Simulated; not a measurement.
**As, hcp: geometry optimisation**

Method: DFT, RPBE, plane waves (420 eV) with PAW, scalar-relativistic. The PAW files were generated under PBE, with cores re-solved for the functional.

k-point mesh 12×12×7, Fermi-Dirac smearing 0.1 eV, no spin polarisation. Cell and atoms relax.

Starting structure:

```yaml
crystal:
  lattice:
    - [2.9579811701, 0.0, 0.0]
    - [-1.478990585, 2.5616868372, 0.0]
    - [0.0, 0.0, 4.8303832507]
  atoms:
    - { symbol: As, position: [0.3333333333, 0.6666666667, 0.25] }
    - { symbol: As, position: [0.6666666667, 0.3333333333, 0.75] }
hamiltonian:
  xc: rpbe
  pseudopotentials:
    kind: paw
    paw:
      As: "pseudopotentials/As.paw"
basis:
  ecutwfc: 420
  fft_grid_basis: typed
kpoints:
  mp_grid: { grid: [12, 12, 7], shift: [0, 0, 0] }
magnetization:
  spin_polarized: false
scf:
  occupations: { method: fermi_dirac, width: 0.1 }
relax:
  max_steps: 60
  f_tol: 0.01
  cell: {}
```

Problem. The pressure at the start is 6.4 GPa. By how much does the volume change?

Solution. From 18.30 to 19.64 Å³ per atom, 7.3 %. The final cell has a = 3.099 Å, c = 4.722 Å (c/a = 1.524).

Problem. How much energy does the relaxation gain?

Solution. 30.8 meV per atom.

Time and hardware: the RPBE relaxation behind this (2 atoms in its input) needed 19 s (wall time) on 2 threads of Intel Xeon Platinum 8488C (Sapphire Rapids). The host was shared with other jobs. The program was a development build.
